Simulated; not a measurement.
Start of a relaxation of ZrN:

```cif
data_structure
_symmetry_space_group_name_H-M 'P6_3/mmc'
_symmetry_Int_Tables_number 194
_cell_length_a 3.2473
_cell_length_b 3.2473
_cell_length_c 12.9896
_cell_angle_alpha 90.000
_cell_angle_beta 90.000
_cell_angle_gamma 120.000
_cell_volume 118.62
loop_
_atom_site_label
_atom_site_type_symbol
_atom_site_symmetry_multiplicity
_atom_site_Wyckoff_symbol
_atom_site_fract_x
_atom_site_fract_y
_atom_site_fract_z
_atom_site_occupancy
Zr1 Zr 2 b 0.00000 0.00000 0.25000 1
Zr2 Zr 2 a 0.00000 0.00000 0.50000 1
N1 N 4 f 0.33333 0.66667 0.36985 1
```

Level of theory: DFT PBE, scalar-relativistic, plane waves, PAW. Cutoff 420 eV, Gaussian smearing, Γ-centred meshes. Cell and atoms relax first on a coarse mesh and then on a finer one. In between, the cell is made exact in the group found at 0.06 Å. In metals the finer mesh still leaves noise of several meV/atom or more. The steps can't lower the symmetry of their start. No spin polarisation in the relaxation; trial moments died out in a coarse test.

A guess keeps its type if space group and coordination stay and the shape of the cell changes little (axis ratios within about 15 %, angles within 6°); the volume may change.

**Question.** Does it keep its structure type, or change into something else?

**Answer.** It keeps its type. The symmetry stays P6_3/mmc (No. 194). The volume per atom shrinks by 15.3 %, from 14.8 to 12.6 Å³. The shortest distance goes from 2.44 Å (Zr–N) to 2.30 Å (Zr–N). The ratio c/a of the conventional cell changes by a factor of 0.91. Counting neighbours within 15 % of an atom's shortest distance, the start has N 6, Zr 6 and the end N 6, Zr 6.

Formation energies are uncorrected and refer to the elements' standard structures at the same level (N₂ as a molecule).

**Question.** At what energy does it end?

**Answer.** −1.37 eV/atom. Whether it is stable depends on the other phases of the system, which aren't compared here.

The last run used a 12×12×4 mesh (in the run's order of axes) for its 8-atom cell and Gaussian smearing of 0.10 eV. A later test with randomly moved atoms came back to the same energy, though modes that don't fit the test's cell weren't probed.

Wall-clock times with 8 atoms in the input, where recorded: PBE single point (2 runs), 4 to 16 s each; PBE cell relaxation (2 runs), 31 to 61 s each. They ran on one thread of Arm Neoverse V1. Launch command: `dft run input.yaml --threads 1 --pin off --max-ram 2560MiB --backend cpu --events-out ev --progress --plain --runs-dir out`. Each time covers all that its run computed. The hosts were shared with other jobs. The program was a development build.
